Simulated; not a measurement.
# Density of states of SrTe

```
CELL_PARAMETERS angstrom
5.69337 0.00000 0.00000
-2.84668 4.93060 0.00000
0.00000 0.00000 6.65382
ATOMIC_POSITIONS crystal
Sr 0.33333 0.66667 0.93800
Sr 0.66667 0.33333 0.43800
Te 0.33333 0.66667 0.43800
Te 0.66667 0.33333 0.93800
```

The structure comes from a relaxation in the same program, started in the wurtzite type, and has space group P6_3/mmc. Whether it is a known phase or the ground state wasn't checked. The relaxation left the symmetry of that type.

Spin–orbit coupling is left out, though it moves levels of the heavy atoms by tenths of an eV or more.

The calculation used DFT, PBE, all-electron LAPW, scalar-relativistic.

The runs use a Γ-centred 10×10×6 k mesh, Fermi–Dirac smearing of 0.05 eV, basis error target 1 meV/atom, no spin polarisation.

States per eV and cell, averaged over 0.4 eV, from -9.7 to 4.5 eV, with energies (bin centres) from the valence-band top; empty bins are left out. The partial columns, the largest 4 alone, are projections on Löwdin-orthogonalised atomic shells (those that the program's projection atoms carry: the occupied ones and, for some elements, an empty d or f shell; other empty shells have no column), summed over atoms of an element. Weights on diffuse s and p shells depend on that basis and aren't pure angular character.

| E (eV) | total | Te 5p | Te 5s | Sr 5s | Sr 4p |
| --- | --- | --- | --- | --- | --- |
| -9.6 | 2.67 | 0.00 | 2.21 | 0.43 | 0.02 |
| -9.2 | 7.33 | 0.00 | 6.95 | 0.26 | 0.08 |
| -2.4 | 0.02 | 0.01 | 0.00 | 0.00 | 0.00 |
| -2.0 | 5.07 | 3.98 | 0.04 | 0.91 | 0.02 |
| -1.6 | 4.28 | 3.61 | 0.05 | 0.47 | 0.03 |
| -1.2 | 9.90 | 9.23 | 0.03 | 0.15 | 0.09 |
| -0.8 | 8.38 | 7.86 | 0.00 | 0.02 | 0.04 |
| -0.4 | 2.28 | 2.17 | 0.00 | 0.00 | 0.01 |
| 0.0 | 0.06 | 0.06 | 0.00 | 0.00 | 0.00 |
| 2.4 | 0.50 | 0.01 | 0.01 | 0.03 | 0.00 |
| 2.8 | 2.79 | 0.04 | 0.06 | 0.21 | 0.00 |
| 3.2 | 5.51 | 0.10 | 0.08 | 0.44 | 0.00 |
| 3.6 | 3.65 | 0.09 | 0.07 | 0.43 | 0.00 |
| 4.0 | 3.66 | 0.10 | 0.08 | 0.69 | 0.00 |
| 4.4 | 7.17 | 0.14 | 0.07 | 0.85 | 0.00 |

**Question.** Which of the resolved shells contributes most in the top eV of the valence band?

**Answer.** Te 5p, with 94 % of all states there; Sr 4p follows with 1 %.

Timing: the run behind this (4 atoms in its input) took 55 s of wall time on one thread of Intel Xeon 6975P-C (Granite Rapids). The command was `dft run input.yaml --threads 1 --pin off --max-ram 3072MiB --backend cpu --events-out ev --progress --plain --runs-dir out`. The host was shared with other jobs. The program was a development build.
